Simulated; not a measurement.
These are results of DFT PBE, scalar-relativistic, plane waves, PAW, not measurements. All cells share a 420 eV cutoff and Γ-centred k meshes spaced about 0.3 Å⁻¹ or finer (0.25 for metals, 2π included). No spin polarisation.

Temperature and zero-point effects are left out.

Two relaxed structures of SiSbS3:

A.

```
CELL_PARAMETERS angstrom
3.24547 -5.60772 0.00000
3.24547 5.60772 0.00000
-2.18302 0.00000 7.44117
ATOMIC_POSITIONS crystal
Si 0.94848 0.94848 0.84715
Si 0.05152 0.05152 0.15285
Sb 0.33305 0.66695 0.00000
Sb 0.66695 0.33305 0.00000
S 0.60139 0.92096 0.76431
S 0.92096 0.60139 0.76431
S 0.23851 0.23851 0.76337
S 0.07904 0.39861 0.23569
S 0.39861 0.07904 0.23569
S 0.76149 0.76149 0.23663
```

B.

```
CELL_PARAMETERS angstrom
3.24095 1.87117 7.53440
-3.24095 1.87117 7.53440
0.00000 -3.74233 7.53440
ATOMIC_POSITIONS crystal
Si 0.94969 0.94969 0.94969
Si 0.05031 0.05031 0.05031
Sb 0.33375 0.33375 0.33375
Sb 0.66625 0.66625 0.66625
S 0.92243 0.60319 0.24125
S 0.60319 0.24125 0.92243
S 0.24125 0.92243 0.60319
S 0.39681 0.75875 0.07757
S 0.75875 0.07757 0.39681
S 0.07757 0.39681 0.75875
```

Task: Which form is favoured at zero pressure, and by what margin per atom?

Result: They are level within the accuracy (under 1 meV/atom apart). A has space group C2/m (No. 12), 27.1 Å³/atom and a gap of 1.14 eV on its mesh; B has space group R-3 (No. 148), 27.4 Å³/atom and a gap of 1.28 eV. A and B both hold Si–Si pairs. In A, Si is surrounded by 3 S at 2.16 Å and 1 Si at 2.27 Å; around Sb lie 6 S at 2.82–2.83 Å; S on a site of symmetry 1 has 1 Si at 2.16 Å and 2 Sb at 2.82 Å; 1 more site not described. In B, around Si lie 3 S at 2.16 Å and 1 Si at 2.27 Å; Sb is surrounded by 6 S at 2.82–2.83 Å; around S lie 1 Si at 2.16 Å and 2 Sb at 2.82–2.83 Å. Both come from trial cells of a structure search.

No dispersion correction is applied, so the spacing and binding between layers, chains or molecules are poorly described (C2/m, R-3), and this can change margins and order among such cells. Spin–orbit coupling, which can matter for Sb, is left out. Kohn–Sham gaps at this level usually fall short of measured ones. The missing spin–orbit coupling can work the other way here. With atoms moved at random, B ended within 5 meV/atom of its own energy, in a cell of lower symmetry. With atoms moved at random, A came back.

Timing: of two of the runs behind this (PBE cell relaxation; inputs of 10 atoms), the shorter took 25 s of wall time and the longer 27 s, on one thread of AMD EPYC 9R45 (Zen 5). Launch command: `dft run input.yaml --threads 1 --pin off --max-ram 2560MiB --backend cpu --events-out ev --progress --plain --runs-dir out`. The hosts were shared, so the times are rough. The program was a development build.
